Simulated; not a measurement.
**LuSnAu: reading a single point**

```
Sn Lu Au
1.0
     4.55820    0.00000    0.00000
    -2.27910    3.94752    0.00000
     0.00000    0.00000    7.40745
Sn Lu Au
2 2 2
Cartesian
  -0.0002 2.6318 2.1378
  2.2789 1.3157 5.8415
  0.0000 0.0000 7.3637
  0.0000 0.0000 3.6600
  -0.0002 2.6318 5.1852
  2.2789 1.3157 1.4815
```

Method: r2SCAN, no spin polarisation; PAW, plane waves to 500 eV, 9×9×5 Γ-centred mesh, cold occupations (width 0.194 eV), atoms fixed.

Task: What happens at the Fermi level?

Result: It is a metal, with about 0.48 states/eV a cell as the mean within 0.25 eV of the Fermi level, mostly Lu d (57 %) and Sn p (20 %).

Task: Is it stable against the elements?

Result: -0.77 eV an atom against the elements' usual phases (free molecules for gases, crystals otherwise, with no correction for O₂ or N₂), so it is bound against them; other compounds may still compete. Relaxing would lower it.

Task: Is the cell too large or too small?

Result: The pressure is 1.5 GPa (compression positive), so with the atoms held at these fractions the cell would first expand. The principal stresses -1.1, 2.7, 2.7 GPa differ, so its shape would change too.

Task: Which atom feels the largest force, and which way?

Result: The largest is on Au5 (and as large on other atoms): 0.63 eV/Å, components (0.00, 0.00, -0.63). It makes 104° with the line to a nearest neighbour, Sn2 at 2.71 Å.

Origin: a known structure type with other elements, at an estimated volume, so it need not be a known compound. Caveats: wide smearing.

Cost: the run behind this (6 atoms in its input) took 86 s of wall time on one thread (processor not recorded). The program was a development build.
